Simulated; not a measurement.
InAs built on the zincblende prototype, relaxed with r2SCAN: the symmetry is F-43m (No. 216, cubic); a = 6.109 Å in the conventional setting, 28.50 Å³ an atom. Around In lie 4 As at 2.65 Å; around As lie 4 In at 2.65 Å. The cell was then strained (x, y and z are the cube axes), with the atoms relaxed again; stress is positive in compression. The values are computed, spin-unpolarised, and not measurements.

- Uniaxial -1.0 % along x, other directions held: r2SCAN's stress changes by +0.83 GPa along the strain and +0.46 GPa across it.
- Isotropic -1.0 % on every length: the pressure changes by +1.85 GPa, and the HSE06 gap (Γ) goes from 0.358 to 0.537 eV.
- Epitaxial strain of -1.0 % in the (001) plane: the free normal strain is +1.05 % and the in-plane stress changes by +0.82 GPa.
- In that film r2SCAN's threefold valence top at Γ splits as 2+1 from the top, by 0.105 eV.
- Uniaxial strain of +1.43 % along [111], atoms relaxed: the xy stress changes by -0.349 GPa.

**Estimate C₁₁, C₁₂ and the bulk modulus from the uniaxial step.** With compression positive, C₁₁ ≈ −Δσ∥/ε = (-0.83)/(-0.0100) = 83 GPa and C₁₂ ≈ (-0.46)/(-0.0100) = 46 GPa; B = (C₁₁ + 2C₁₂)/3 = 58 GPa. A one-sided step carries third-order terms: it reads high by some per cent.

**What bulk modulus does the isotropic step give?** Δ ln V = 3 ln(0.9900) = -0.0302, so B ≈ −ΔP/Δ ln V = 61 GPa, against 58 GPa from C₁₁ and C₁₂; one-sided steps of finite size carry third-order terms.

**Give the volume deformation potential of that gap and its pressure coefficient.** a_V = ΔE_g/Δ ln V = (+0.179)/(-0.0302) = -5.94 eV; dE_g/dP = −a_V/B = +97 meV/GPa, with HSE06's gap and r2SCAN's modulus.

**What do the film's normal strain and stress say about the elastic constants?** ε⊥/ε∥ = (+0.0105)/(-0.0100) = -1.05, which linear elasticity sets to −2C₁₂/C₁₁ = -1.11 from the uniaxial step. The biaxial modulus is M = −Δσ/ε∥ = 82 GPa (C₁₁ + C₁₂ − 2C₁₂²/C₁₁ = 78 GPa).

**How much elastic energy does the film store, with 28.50 Å³ an atom?** u = M ε∥² = −Δσ ε∥ = -0.82 × (-0.0100) = 0.0082 GPa, and 1 GPa Å³ is 6.2415 meV: 1.46 meV an atom. The total energies of the two runs differ by 1.40 meV an atom.

**Extract the shear deformation potential b.** Without spin-orbit coupling the splitting is 3|b| |ε_zz − ε_xx| = 3|b| × 0.0205, so |b| = 0.105/0.0615 = 1.71 eV.

**Estimate C₄₄.** A strain ε along [111] has ε_xy = ε/3 = +0.00477, an engineering shear of 2ε/3, so C₄₄ ≈ −Δσ_xy/(2ε/3) = 37 GPa, atoms relaxed.

No spin-orbit coupling is included; it can move band edges with weight on the heavy atoms by tenths of an eV.

The meshes of the hybrids are coarse, so their gaps aren't converged to the digits shown.

Wall-clock times with 2 atoms in the input: r2SCAN single point (5 runs), 2.9 to 8.8 s each on 2 to 4 threads; HSE06 single point (2 runs), 26 to 29 s each on one NVIDIA H100 GPU, with 2 threads. They ran on 2 to 4 threads of AMD EPYC 7R13 (Zen 3) or Intel Xeon at 2.5 GHz (Skylake/Cascade Lake), where recorded, plus one NVIDIA H100 GPU for 2 of the runs. This isn't a like-for-like benchmark. Some hosts were shared with other jobs. The program was a development build.
